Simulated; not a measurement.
The elements of this relaxed trial crystal are hidden behind letters.

```
lattice vectors (Å)
   1.9550  -14.8297    0.0000
   1.9550   14.8297    0.0000
   0.0000    0.0000    3.8859
fractional positions
X 0.2044 0.7956 0.0000
X 0.9245 0.0755 0.0000
X 0.0755 0.9245 0.0000
X 0.7956 0.2044 0.0000
Z 0.5000 0.5000 0.0000
Q 0.1399 0.8601 0.0000
Q 0.7211 0.2789 0.0000
Q 0.4364 0.5636 0.0000
Q 0.5636 0.4364 0.0000
Q 0.0000 0.0000 0.0000
Q 0.8601 0.1399 0.0000
Q 0.2789 0.7211 0.0000
Q 0.9279 0.0721 0.5000
Q 0.0721 0.9279 0.5000
Q 0.7944 0.2056 0.5000
Q 0.2056 0.7944 0.5000
```

These are results of an electronic-structure code, DFT PBE, scalar-relativistic, plane waves, PAW, not measurements. The final run on the 16-atom cell used 420 eV, a Γ-centred 8×8×8 mesh, 0.10 eV smearing and collinear spin.

- Space group: Cmmm (No. 65)
- Conventional cell: a = 3.910 Å, b = 29.659 Å, c = 3.886 Å
- Volume per atom: 14.08 Å³
- Density: 7.06 g/cm³
- Energy over the elements: −2.53 eV/atom
- Gap on the 8×8×8 mesh of the 16-atom cell: 0 eV (a metal)
- Net moment per atom: 0.05 μB

Energies are uncorrected and count from the elements' standard states at the same level.

Q: X is a d-block element of period 6, Z is a d-block element of period 4 and Q is a p-block element of period 2. Which elements are they?

A: X = Ta, Z = Ni, Q = O, so the formula is Ta4NiO11. Density times volume gives a mean mass of 7.06 × 14.08/1.6605 = 59.9 u per atom, and this set has 59.9 u. Ta on its first site has 5 O at 1.91–2.02 Å and 1 O at 2.21 Å; Ni has 4 O at 1.88–1.95 Å and 4 Ta at 2.97 Å; O on a site of symmetry m2m has 2 Ta at 1.91 Å; 6 more sites not described. Other sets within the hints have nearly the same mass, so mass alone doesn't settle it; this one was computed.

Spin–orbit coupling, which can matter for Ta, is left out. In such compounds of Ni a zero gap at this level may well be an artefact, since no Hubbard U is applied. Another magnetic order may lie lower. A later test with randomly moved atoms came back to the same energy, though modes that don't fit the test's cell weren't probed.

Wall-clock times with 16 atoms in the input, where recorded: PBE single point, 20 s; PBE cell relaxation, 2.6 min. They ran on 5 threads of Intel Xeon 6975P-C (Granite Rapids). Launch command: `dft run input.yaml --threads 5 --pin off --max-ram 17920MiB --backend cpu --events-out ev --progress --plain --runs-dir out`. The times give a sense of scale, and aren't a controlled comparison. The hosts were shared with other jobs. The program was a development build.
